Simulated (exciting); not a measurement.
# Hg2Te (P-3m1) in exciting: reference runs

Reference runs on Hg2Te: the cell as given.

All numbers are computed with exciting sodium; they aren't measurements. Logs are shortened: lines on timing, memory, paths and dates and some standing lists are left out, and cuts for length are marked.

### 1 Starting point

It takes space group P-3m1 (No. 164, trigonal). The conventional cell has a = 4.011 Å, b = 4.011 Å, c = 5.505 Å, α = 90.00°, β = 90.00°, γ = 120.00°. Hg (site symmetry 3m) has 3 Te at 2.69 Å as nearest neighbours. Around Te (site symmetry -3m) lie 6 Hg at 2.69 Å.

The cell was built by a generator and needn't be a form met in nature.

### 2 Single point, PBE

The input, input.xml:

```xml
<input>
  <title>Hg2Te</title>
  <structure speciespath="./" tshift="false">
    <crystal scale="1">
      <basevect>7.580500704395 0.000000000000 0.000000000000</basevect>
      <basevect>-3.790250352198 6.564906194792 0.000000000000</basevect>
      <basevect>0.000000000000 0.000000000000 10.402453160458</basevect>
    </crystal>
    <species speciesfile="Hg.xml" rmt="2.3">
      <atom coord="0.333333330000 0.666666670000 0.250000000000"/>
      <atom coord="0.666666670000 0.333333330000 0.750000000000"/>
    </species>
    <species speciesfile="Te.xml" rmt="2.3">
      <atom coord="0.000000000000 0.000000000000 0.000000000000"/>
    </species>
  </structure>
  <groundstate do="fromscratch" ngridk="8 8 5" rgkmax="9" gmaxvr="14" lmaxapw="10" lmaxmat="10" lmaxvr="8" xctype="GGA_PBE" stype="Fermi Dirac" swidth="0.00183747" nempty="12" ValenceRelativity="iora*" epsengy="1e-05" epspot="1e-05" maxscl="60" tforce="true" outputlevel="normal"/>
  <properties>
    <chargedensityplot>
      <plot3d>
        <box grid="21 21 28">
          <origin coord="0 0 0"/>
          <point coord="1 0 0"/>
          <point coord="0 1 0"/>
          <point coord="0 0 1"/>
        </box>
      </plot3d>
    </chargedensityplot>
    <elfplot>
      <plot3d>
        <box grid="21 21 28">
          <origin coord="0 0 0"/>
          <point coord="1 0 0"/>
          <point coord="0 1 0"/>
          <point coord="0 0 1"/>
        </box>
      </plot3d>
    </elfplot>
    <exccplot>
      <plot3d>
        <box grid="21 21 28">
          <origin coord="0 0 0"/>
          <point coord="1 0 0"/>
          <point coord="0 1 0"/>
          <point coord="0 0 1"/>
        </box>
      </plot3d>
    </exccplot>
  </properties>
</input>
```

Potentials or basis: all-electron LAPW+lo, shipped species files, valence relativity iora*.

The run is started by

```sh
> OMP_NUM_THREADS=1 exciting_smp
```

INFO.OUT:

```text
================================================================================
EXCITING SODIUM started
[... 10 lines left out ...]

 Lattice vectors (cartesian) :
      7.5805007044      0.0000000000      0.0000000000
     -3.7902503522      6.5649061948      0.0000000000
      0.0000000000      0.0000000000     10.4024531605

 Reciprocal lattice vectors (cartesian) :
      0.8288615162      0.4785434187     -0.0000000000
      0.0000000000      0.9570868373      0.0000000000
      0.0000000000     -0.0000000000      0.6040099590

 Unit cell volume                           :     517.6809529600
 Brillouin zone volume                      :       0.4791565385

 Species :    1 (Hg)
     parameters loaded from                 :    Hg.xml
     name                                   :    mercury
     nuclear charge                         :     -80.00000000
     electronic charge                      :      80.00000000
     atomic mass                            :  365653.20120000
     muffin-tin radius                      :       2.30000000
     # of radial points in muffin-tin       :     450

     atomic positions (lattice) :
       1 :   0.33333333  0.66666667  0.25000000
       2 :   0.66666667  0.33333333  0.75000000

 Species :    2 (Te)
     parameters loaded from                 :    Te.xml
     name                                   :    tellurium
     nuclear charge                         :     -52.00000000
     electronic charge                      :      52.00000000
     atomic mass                            :  232600.57070000
     muffin-tin radius                      :       2.30000000
     # of radial points in muffin-tin       :     400

     atomic positions (lattice) :
       1 :   0.00000000  0.00000000  0.00000000

 Total number of atoms per unit cell        :       3

 Spin treatment                             :    spin-unpolarised

 Number of Bravais lattice symmetries       :      24
 Number of crystal symmetries               :      12

 k-point grid                               :       8    8    5
 Total number of k-points                   :      40
 k-point set is reduced with crystal symmetries

 R^MT_min * |G+k|_max (rgkmax)              :       9.00000000
 Species with R^MT_min                      :       1 (Hg)
 Maximum |G+k| for APW functions            :       3.91304348
 Maximum |G| for potential and density      :      14.00000000

 G-vector grid sizes                        :      36    36    48
 Total number of G-vectors                  :   23987

 Maximum angular momentum used for
     APW functions                          :      10
     computing H and O matrix elements      :      10
     potential and density                  :       8
     inner part of muffin-tin               :       2

 Total nuclear charge                       :    -212.00000000
 Total electronic charge                    :     212.00000000
 Total core charge                          :     160.00000000
 Total valence charge                       :      52.00000000

 Number of empty states                     :      12
 Total number of valence states             :      39

 Maximum Hamiltonian size                   :     573
 Maximum number of plane-waves              :     535
 Total number of local-orbitals             :      38

 Exchange-correlation type                  :      20
     Perdew-Burke-Ernzerhof, Phys. Rev. Lett. 77, 3865 (1996)
     Generalised gradient approximation (GGA)

[... 20 lines left out ...]
+ SCF iteration number :    1                                                  +
++++++++++++++++++++++++++++++++++++++++++++++++++++++++++++++++++++++++++++++++
 Total energy                               :    -46100.37045176
 _______________________________________________________________
 Fermi energy                               :         0.29871876
 Kinetic energy                             :     52583.14094849
 Coulomb energy                             :    -97759.99611065
 Exchange energy                            :      -910.83787276
 Correlation energy                         :       -12.67741684

 DOS at Fermi energy (states/Ha/cell)       :        18.05598465

 Electron charges :
     core                                   :       160.00000000
     core leakage                           :         0.00461526
     valence                                :        52.00000000
     interstitial                           :         7.56058122
     charge in muffin-tin spheres :
                  atom     1    Hg          :        77.60456785
                  atom     2    Hg          :        77.60456785
                  atom     3    Te          :        49.23028307
     total charge in muffin-tins            :       204.43941878
     total charge                           :       212.00000000

++++++++++++++++++++++++++++++++++++++++++++++++++++++++++++++++++++++++++++++++
+ SCF iteration number :    2                                                  +
++++++++++++++++++++++++++++++++++++++++++++++++++++++++++++++++++++++++++++++++
 Total energy                               :    -46113.57726550
 _______________________________________________________________
 Fermi energy                               :         0.29351539
 Kinetic energy                             :     52574.33010308
 Coulomb energy                             :    -97764.18027076
 Exchange energy                            :      -911.04736557
 Correlation energy                         :       -12.67973225

 DOS at Fermi energy (states/Ha/cell)       :        16.41048523

 Electron charges :
     core                                   :       160.00000000
     core leakage                           :         0.00456859
     valence                                :        52.00000000
     interstitial                           :         7.48312013
     charge in muffin-tin spheres :
                  atom     1    Hg          :        77.67193418
                  atom     2    Hg          :        77.67193418
                  atom     3    Te          :        49.17301151
     total charge in muffin-tins            :       204.51687987
     total charge                           :       212.00000000
[... 366 lines left out ...]
++++++++++++++++++++++++++++++++++++++++++++++++++++++++++++++++++++++++++++++++
+ SCF iteration number :   15                                                  +
++++++++++++++++++++++++++++++++++++++++++++++++++++++++++++++++++++++++++++++++
 Total energy                               :    -46120.51426877
 _______________________________________________________________
 Fermi energy                               :         0.28166013
 Kinetic energy                             :     52567.48403548
 Coulomb energy                             :    -97764.19536091
 Exchange energy                            :      -911.12179835
 Correlation energy                         :       -12.68114500

 DOS at Fermi energy (states/Ha/cell)       :        16.37766640

 Electron charges :
     core                                   :       160.00000000
     core leakage                           :         0.00453213
     valence                                :        52.00000000
     interstitial                           :         7.43169618
     charge in muffin-tin spheres :
                  atom     1    Hg          :        77.70658879
                  atom     2    Hg          :        77.70658879
                  atom     3    Te          :        49.15512623
     total charge in muffin-tins            :       204.56830382
     total charge                           :       212.00000000

 RMS change in effective potential (target) :  0.254277E-08  ( 0.100000E-04)
 Absolute change in total energy   (target) :  0.586105E-05  ( 0.100000E-04)
 Charge distance                   (target) :  0.100609E-08  ( 0.100000E-04)
 Abs. change in max-nonIBS-force   (target) :  0.442337E-06  ( 0.500000E-04)

++++++++++++++++++++++++++++++++++++++++++++++++++++++++++++++++++++++++++++++++
| Convergency criteria checked for the last 2 iterations                       +
| Convergence targets achieved. Performing final SCF iteration                 +
++++++++++++++++++++++++++++++++++++++++++++++++++++++++++++++++++++++++++++++++
 Total energy                               :    -46120.51426845
 _______________________________________________________________
 Fermi energy                               :         0.28166013
 Kinetic energy                             :     52567.48403556
 Coulomb energy                             :    -97764.19536068
 Exchange energy                            :      -911.12179834
 Correlation energy                         :       -12.68114500

 DOS at Fermi energy (states/Ha/cell)       :        16.37766624

 Electron charges :
     core                                   :       160.00000000
     core leakage                           :         0.00453213
     valence                                :        52.00000000
     interstitial                           :         7.43169618
     charge in muffin-tin spheres :
                  atom     1    Hg          :        77.70658879
                  atom     2    Hg          :        77.70658879
                  atom     3    Te          :        49.15512623
     total charge in muffin-tins            :       204.56830382
     total charge                           :       212.00000000

++++++++++++++++++++++++++++++++++++++++++++++++++++++++++++++++++++++++++++++++
+ Self-consistent loop stopped                                                 +
++++++++++++++++++++++++++++++++++++++++++++++++++++++++++++++++++++++++++++++++
 STATE.OUT is written

--------------------------------------------------------------------------------
- Writing atomic positions and forces                                          -
--------------------------------------------------------------------------------

 Atomic positions (lattice) :
 atom     1  Hg  :     0.33333333    0.66666667    0.25000000
 atom     2  Hg  :     0.66666667    0.33333333    0.75000000
 atom     3  Te  :     0.00000000    0.00000000    0.00000000

 Total atomic forces including IBS (cartesian) :
 atom     1  Hg  :    -0.00000000    0.00000000    0.06231368
 atom     2  Hg  :     0.00000000    0.00000000   -0.06231368
 atom     3  Te  :     0.00000000    0.00000000   -0.00000000

 Atomic force components including IBS (cartesian) :
 atom     1  Hg  :     0.00000000    0.00000000   -0.72036595   HF force
                 :     0.00000000    0.00000000    0.82697401   core correction
                 :     0.00000000    0.00000000   -0.04429438   IBS correction
 atom     2  Hg  :    -0.00000000   -0.00000000    0.72036595   HF force
                 :    -0.00000000   -0.00000000   -0.82697401   core correction
                 :    -0.00000000   -0.00000000    0.04429438   IBS correction
 atom     3  Te  :    -0.00000000   -0.00000000   -0.00000000   HF force
                 :    -0.00000000   -0.00000000    0.00000000   core correction
                 :     0.00000000    0.00000000    0.00000000   IBS correction

********************************************************************************
[... 7 lines left out ...]
| EXCITING SODIUM stopped                                                      =
================================================================================
```

It took 7.3 min on 1 thread of Arm Neoverse V1, shared host; peak memory 0.19 GiB.

Results:

- Free energy: -1255003.1330 eV
- Largest force: 3.204 eV/Å
- Band gap on the k mesh: none (metal or under the smearing width)
- All electrons inside the program's atomic spheres: Hg 77.71; Te 49.16 (radii Hg 2.3, Te 2.3 bohr)

Forces on the atoms (eV/Å):
```
Hg   0.000  0.000  3.204
Hg   0.000  0.000 -3.204
Te   0.000  0.000  0.000
```

Caveat: the log's total energy holds no entropy term; the free energy is that total less TS from the occupations; forces of over 1 eV/Å show positions far from the minimum, so gaps and moduli don't describe the material at rest. The run has no spin-orbit coupling, so splittings on Hg, Te are missing.
